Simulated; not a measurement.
Relaxing germanium (beta-Sn type)

All numbers below come from an electronic-structure code, DFT, LDA (PW92), plane waves (420 eV) with PAW, scalar-relativistic. The PAW files were generated under PBE, with cores re-solved for the functional.

k-point mesh 12×12×9, Fermi-Dirac smearing 0.1 eV, no spin polarisation. Cell and atoms relax.

Starting structure:

```yaml
crystal:
  lattice:
    - [-2.6447158335, 2.6447158335, 1.4440148451]
    - [2.6447158335, -2.6447158335, 1.4440148451]
    - [2.6447158335, 2.6447158335, -1.4440148451]
  atoms:
    - { symbol: Ge, position: [0.0, 0.0, 0.0] }
    - { symbol: Ge, position: [0.75, 0.25, 0.5] }
hamiltonian:
  xc: lda
  pseudopotentials:
    kind: paw
    paw:
      Ge: "pseudopotentials/Ge.paw"
basis:
  ecutwfc: 420
  fft_grid_basis: typed
kpoints:
  mp_grid: { grid: [12, 12, 9], shift: [0, 0, 0] }
magnetization:
  spin_polarized: false
scf:
  occupations: { method: fermi_dirac, width: 0.1 }
relax:
  max_steps: 60
  f_tol: 0.01
  cell: {}
```

Task: What cell does the relaxation end in?

Result: C2/c with a = 5.076 Å, c = 2.781 Å (c/a = 0.548); 17.91 Å³ per atom against 20.20 at the start (-11.3 %).

Task: How much energy does the relaxation gain?

Result: 60.9 meV per atom.

The k-point mesh keeps fewer symmetry operations than the starting structure has, so the cell can leave it.

Time and hardware: the run behind this (2 atoms in its input) took 32 s of wall time on 2 threads (processor not recorded). The program was a development build.
